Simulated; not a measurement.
BP built on the wurtzite prototype, relaxed with r2SCAN in a PAW code. The symmetry is P6_3mc (No. 186, hexagonal); a = 3.191 Å, c = 5.295 Å in the conventional setting, 11.67 Å³ an atom. B has 4 P at 1.96–1.98 Å; P has 4 B at 1.96–1.98 Å.

The axes x, y and z are those of this cell:
```xyz
4
Lattice="3.1908 0.0000 0.0000 -1.5954 2.7633 0.0000 0.0000 0.0000 5.2954" Properties=species:S:1:pos:R:3 pbc="T T T"
B     0.0000    1.8422    0.0023
B     1.5954    0.9211    2.6500
P     0.0000    1.8422    1.9835
P     1.5954    0.9211    4.6312
```

Unstrained: PBE gives an indirect gap of 1.038 eV, from Γ to K; the least direct gap is 2.745 eV at Γ. With r2SCAN the valence top lies at Γ and the conduction bottom at K, 1.192 eV higher; the smallest vertical gap, at Γ, is 2.902 eV. HSE06 gives an indirect gap of 1.701 eV, from Γ to K; the least direct gap is 3.625 eV at Γ. Meshes: PBE 12×12×6, r2SCAN 12×12×6, HSE06 6×6×4. Strains are changes of length per length, and xy shears are angles. After each strain the atoms were relaxed again with r2SCAN within the symmetry that the strain leaves, so tilts or polar shifts that break it weren't tested; points keep the names that they have in the unstrained zone. No spin polarisation and no zero-point or thermal motion; the cell was built from a prototype and may be hypothetical.

Task: Estimate what uniaxial -5.11 % along x, other directions held does to the gap.

Result: PBE: the gap goes from 1.038 to 0.349 eV (-0.689 eV); with r2SCAN the top three valence levels at Γ, grouped 2+1 from the top over 468 meV, become 1+1+1 over 1096 meV. r2SCAN: the gap goes from 1.192 to 0.482 eV (-0.710 eV). HSE06: the gap goes from 1.701 to 0.983 eV (-0.718 eV). The r2SCAN energy rises by 44.9 meV an atom.

Task: Apply xy shear, engineering strain (angle) +3.96 %. How far does the gap move, against the unstrained cell?

Result: PBE: the gap goes from 1.038 to 0.618 eV (-0.420 eV); the edges move from Γ → K to Γ → M [(-1/2, -1/2, 0)]; with r2SCAN the top three valence levels at Γ, grouped 2+1 from the top over 468 meV, become 1+1+1 over 659 meV. r2SCAN: the gap goes from 1.192 to 0.765 eV (-0.427 eV); the edges move from Γ → K to Γ → M [(-1/2, -1/2, 0)]. HSE06: the gap goes from 1.701 to 1.313 eV (-0.388 eV); the edges move from Γ → K to Γ → M [(-1/2, -1/2, 0)]. The r2SCAN energy rises by 10.6 meV an atom.

The meshes of the hybrids are coarse, so their gaps aren't converged to the digits shown.

The splittings at Γ are without spin-orbit coupling, which regroups them where it is of like size or larger.

Wall-clock times with 4 atoms in the input: PBE single point (3 runs), 3.8 to 9.6 s each; r2SCAN single point (3 runs), 8.2 to 17 s each; HSE06 single point (3 runs), 28 s to 2.9 min each. They ran on 2 to 4 threads (processor not recorded). Launch command of the longest: `dft run input.yaml --threads 2 --pin off --max-ram 2211MiB --backend cpu --events-out ev --progress --plain --runs-dir out`. Each time covers all that its run computed. The program was a development build.
